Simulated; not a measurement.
## Step by step: Te2Os, relaxation of cell and atoms

Level of theory: DFT, PBE, PAW with the program's default frozen-core files, scalar-relativistic.

Command: `dft run input.yaml --threads 1 --pin off --max-ram 3072MiB --backend cpu --events-out ev --progress --plain --runs-dir out` The run took about 30 s on 1 thread of a shared machine.

```yaml
crystal:
  lattice:
    - [0.0, 3.169256925, 3.169256925]
    - [3.169256925, 0.0, 3.169256925]
    - [3.169256925, 3.169256925, 0.0]
  atoms:
    - { symbol: Os, position: [0.0, 0.0, 0.0] }
    - { symbol: Te, position: [0.25, 0.25, 0.25] }
    - { symbol: Te, position: [0.75, 0.75, 0.75] }
kpoints:
  mp_grid: { grid: [10, 10, 10] }
scf:
  occupations: { method: fermi_dirac, width: 0.08 }
hamiltonian:
  xc: pbe
  pseudopotentials: { kind: paw }
output:
  forces: true
  stress: true
relax:
  f_tol: 0.005
  max_steps: 80
  cell: {}
```

No spin–orbit coupling, which matters for the heavy atoms here.

The cell is built from the fluorite type as a first guess.

The cutoff is 420 eV; energies and pressures of the walk include the program's estimate of the Pulay term.

Each frame lists the cell vectors (Å), then Cartesian positions (Å); symmetry keeps all forces zero. Free energies count from the first step, -25343.4413 eV.

The walk took 6 evaluations in all; steps that aren't listed are left out.

Step 1: E = 0.0 meV, P = 14.23 GPa

```
cell 0.0000 3.1693 3.1693 3.1693 0.0000 3.1693 3.1693 3.1693 0.0000
Os    0.0000    0.0000    0.0000
Te    1.5846    1.5846    1.5846
Te    4.7539    4.7539    4.7539
```

Step 2: E = -191.7 meV, P = -5.24 GPa

```
cell 0.0000 3.3238 3.3238 3.3238 0.0000 3.3238 3.3238 3.3238 0.0000
Os    0.0000    0.0000    0.0000
Te    1.6619    1.6619    1.6619
Te    4.9856    4.9856    4.9856
```

Step 3: E = -250.6 meV, P = -0.99 GPa

```
cell 0.0000 3.2793 3.2793 3.2793 0.0000 3.2793 3.2793 3.2793 0.0000
Os    0.0000    0.0000    0.0000
Te    1.6396    1.6396    1.6396
Te    4.9189    4.9189    4.9189
```

**Question.** How does the relaxation end?

**Answer.** It converges, with a = 6.540 Å, b = 6.540 Å, c = 6.540 Å, α = 90.00°, β = 90.00°, γ = 90.00° (conventional cell, space group Fm-3m). The last solve (on a basis chosen afresh for the final cell, so its energy is not quite comparable) gives E = -254.2 meV, P = -0.01 GPa:
```
cell 0.0000 3.2701 3.2701 3.2701 0.0000 3.2701 3.2701 3.2701 0.0000
Os    0.0000    0.0000    0.0000
Te    1.6351    1.6351    1.6351
Te    4.9052    4.9052    4.9052
```
